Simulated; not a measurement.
This ZnCd2Te3 structure is the end of a relaxation. The cell was found from a proposed guess, not taken from experiment.

The calculation used an electronic-structure code, DFT PBE, scalar-relativistic, plane waves, PAW. Cutoff 420 eV, Γ-centred mesh, Gaussian smearing, no spin polarisation.

```
Zn Cd Te
1.0
     4.57150    0.00000    0.00000
    -2.28575    3.95904    0.00000
     0.00000    0.00000   11.25647
Zn Cd Te
1 2 3
Direct
  0.00000 0.00000 0.99911
  0.66667 0.33333 0.67459
  0.33333 0.66667 0.32878
  0.33333 0.66667 0.58205
  0.66667 0.33333 0.92853
  0.00000 0.00000 0.23694
```

Energies over the elements count from the elements' standard structures at the same level, with no fitted energy shifts.

Task: What space group does it have?

Result: P3m1 (No. 156), with Zn and Cd ordered on zinc blende sites. Conventional cell: a = 4.572 Å, c = 11.256 Å. Zn has 4 Te at 2.68–2.76 Å; Cd on its first site is surrounded by 4 Te at 2.84–2.86 Å; Cd on its second site has 4 Te at 2.83–2.85 Å; around Te on its first site lie 4 Cd at 2.84–2.85 Å; 2 more sites not described.

Task: What is its formation energy per atom?

Result: −0.449 eV/atom. Whether it is stable depends on the other phases of the system, which aren't compared here.

Task: Is it a metal?

Result: No, the gap on the 12×12×4 mesh is 0.58 eV.

The last run used a 12×12×4 mesh (in the run's order of axes) for its 6-atom cell and Gaussian smearing of 0.02 eV. Spin–orbit coupling, which can matter for Te, is left out. Kohn–Sham gaps at this level usually fall short of measured ones. The missing spin–orbit coupling can work the other way here. The reference form of Te is held partly by dispersion forces, which this level lacks. A structure relaxed within its symmetry needn't be a true minimum.

Of two of the runs behind this (PBE cell relaxation; inputs of 6 atoms), the shorter needed 41 s of wall time and the longer 7.9 min, on one thread of Arm Neoverse V2. Launch command: `dft run input.yaml --threads 1 --pin off --max-ram 2560MiB --backend cpu --events-out ev --progress --plain --runs-dir out`. The hosts were shared with other jobs. The program was a development build.
